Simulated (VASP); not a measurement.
Set up this calculation in VASP 6.6.1, as the native input.

* Task: single point
* Functional: r2SCAN
* Potentials or basis: VASP PAW PBE potentials, release 64 (Cs_sv, Ge_d)
* Cutoff: 520 eV
* k mesh: 9 × 9 × 9
* Occupations: fermi-dirac, width 0.0234 eV
* Spin: no spin polarisation
* Dipole correction: no
* Further INCAR settings: ALGO = Normal; EDIFF = 1e-06; NBANDS = 18

The system is CsGe.

```
CELL_PARAMETERS angstrom
3.89239 0.00000 0.00000
0.00000 3.89239 0.00000
0.00000 0.00000 3.89239
ATOMIC_POSITIONS crystal
Cs 0.00000 0.00000 0.00000
Ge 0.50000 0.50000 0.50000
```

The cell was built by a generator and needn't be a form met in nature.

The input as run:

POSCAR

```
CsGe
1.0
    3.8923930000      0.0000000000      0.0000000000
    0.0000000000      3.8923930000      0.0000000000
    0.0000000000      0.0000000000      3.8923930000
Cs Ge
1 1
Direct
    0.0000000000      0.0000000000      0.0000000000
    0.5000000000      0.5000000000      0.5000000000
```

INCAR.step1

```
PREC = Accurate
ENCUT = 520
ISMEAR = -5
SIGMA = 0.0234
LREAL = False
LASPH = True
NELM = 80
NBANDS = 18
GGA = PE
ALGO = Normal
EDIFF = 1E-4
LWAVE = True
LCHARG = False
```

INCAR.step2

```
PREC = Accurate
ENCUT = 520
EDIFF = 1E-6
ISMEAR = -1
SIGMA = 0.0234
LREAL = False
LASPH = True
NELM = 80
ALGO = Normal
ISIF = 2
LWAVE = False
LCHARG = False
METAGGA = R2SCAN
LMIXTAU = True
LORBIT = 10
NBANDS = 18
ISTART = 1
```

KPOINTS

```
Automatic mesh
0
Gamma
  9 9 9
```

Potentials or basis: VASP PAW PBE potentials, release 64 (Cs_sv, Ge_d).

Launch:

```bash
$ cat potpaw_PBE.64/Cs_sv/POTCAR potpaw_PBE.64/Ge_d/POTCAR > POTCAR
$ cp INCAR.step1 INCAR
$ mpirun -np 1 vasp_std > vasp.out
$ cp INCAR.step2 INCAR
$ mpirun -np 1 vasp_std > vasp.out
```

Results of the run:

```
Pressure                                              : 8.2 GPa
Band gap on the k mesh                                : none (metal or under the smearing width)
Valence electrons inside the program's atomic spheres : Cs 6.66; Ge 12.19
```

Caveat: the PAW data sets were made with another functional, which shifts forces and pressure a little; tetrahedron occupations give inexact forces and stress in metals.

Run time: 58 s on 1 thread of Intel(R) Xeon(R) 6975P-C (Granite Rapids), on a shared host, peak memory 0.19 GiB.
